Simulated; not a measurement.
# Te3Pt2Se: competing structures

Theory: DFT PBE, scalar-relativistic, plane waves, PAW. Settings: cutoff 420 eV, Γ-centred meshes spaced at most about 0.3 Å⁻¹, and about 0.25 Å⁻¹ or finer for metals (2π included), Gaussian smearing. No spin polarisation.

Energies over the elements count from the elements' standard structures at the same level, with no fitted energy shifts.

These are static total energies at zero pressure. The comparison covers the computed candidates alone. These runs have no spin–orbit coupling, which can matter for Pt and Te. Se stands nearly free of neighbours here, and without spin polarisation the energy of such atoms comes out too high. The reference forms of Se and Te are held partly by dispersion forces, which this level lacks.

Invented guesses were relaxed alike, and ends that match in structure were merged. ΔE counts from the first row. Coordination counts Se or Te atoms around Pt (for each partner element, those within 1.25 times its shortest distance or 1.15 times the sum of covalent radii, where it is the nearest in units of that sum or under 1.3). The ends were matched against large subsets of the Crystallography Open Database and the Materials Project, so a missing match doesn't prove that a structure is unreported.

```
#            reached from  type and space group  atoms  Å³/atom  coordination  ΔE (meV/atom)  gap on mesh (eV)  in databases
1  Al3Ni2Pt type (P4/mmm)      P4/mmm (No. 123)      6     21.7          Pt 8              0              0.00      no match
2   HfCo3B2 type (P6/mmm)      P6/mmm (No. 191)      6     26.6          Pt 6            141              0.00      no match
3             random cell        R-3m (No. 166)      6     31.2          Pt 3            287              0.00      no match
```

The lowest: Space group P4/mmm (No. 123), tetragonal, a = 3.466 Å, c = 10.847 Å. Around Te on a site of symmetry 4mm lie 4 Pt at 2.96 Å, 4 Se at 3.21 Å and 5 Te at 3.35–3.47 Å; Te on a site of symmetry 4/mmm has 8 Pt at 2.98 Å and 6 Te at 3.35–3.47 Å; Pt has 8 Te at 2.96–2.98 Å, 5 Pt at 3.37–3.47 Å and 1 Se at 3.74 Å; Se has 8 Te at 3.21 Å, 4 Se at 3.47 Å and 2 Pt at 3.74 Å. Its energy over the elements is +0.24 eV/atom. A positive value: parting into the elements would lower its energy. An observed structure of this formula, if there is one, may be missing.

```
Te Pt Se
1.0
     3.46613    0.00000    0.00000
     0.00000    3.46613    0.00000
     0.00000    0.00000   10.84730
Te Pt Se
3 2 1
Direct
  0.50000 0.50000 0.19082
  0.50000 0.50000 0.50000
  0.50000 0.50000 0.80918
  0.00000 0.00000 0.34446
  0.00000 0.00000 0.65554
  0.00000 0.00000 0.00000
```

The second: Space group P6/mmm (No. 191), hexagonal, a = 7.027 Å, c = 3.734 Å. Te has 4 Pt at 2.76 Å, 4 Te at 3.51 Å, 2 Te at 3.73 Å and 4 Se at 3.98 Å; Pt is surrounded by 6 Te at 2.76 Å, 2 Pt at 3.73 Å, 3 Pt at 4.06 Å and 3 Se at 4.06 Å; around Se lie 2 Se at 3.73 Å, 12 Te at 3.98 Å and 6 Pt at 4.06 Å (long against the sum of covalent radii). Counting Se or Te atoms around Pt, the first has Pt 8 and the second has Pt 6. Cells relaxed within their symmetry can be saddle points.

```cif
data_structure
_symmetry_space_group_name_H-M 'P 1'
_symmetry_Int_Tables_number 1
_cell_length_a 7.0268
_cell_length_b 7.0268
_cell_length_c 3.7342
_cell_angle_alpha 90.000
_cell_angle_beta 90.000
_cell_angle_gamma 120.000
_cell_volume 159.68
loop_
_atom_site_label
_atom_site_type_symbol
_atom_site_fract_x
_atom_site_fract_y
_atom_site_fract_z
_atom_site_occupancy
Te1 Te 0.50000 0.00000 0.50000 1
Te2 Te 0.50000 0.50000 0.50000 1
Te3 Te 0.00000 0.50000 0.50000 1
Pt1 Pt 0.33333 0.66667 0.00000 1
Pt2 Pt 0.66667 0.33333 0.00000 1
Se1 Se 0.00000 0.00000 0.00000 1
```

Some types were kept out of the candidates beforehand, so the set may lack a known form.
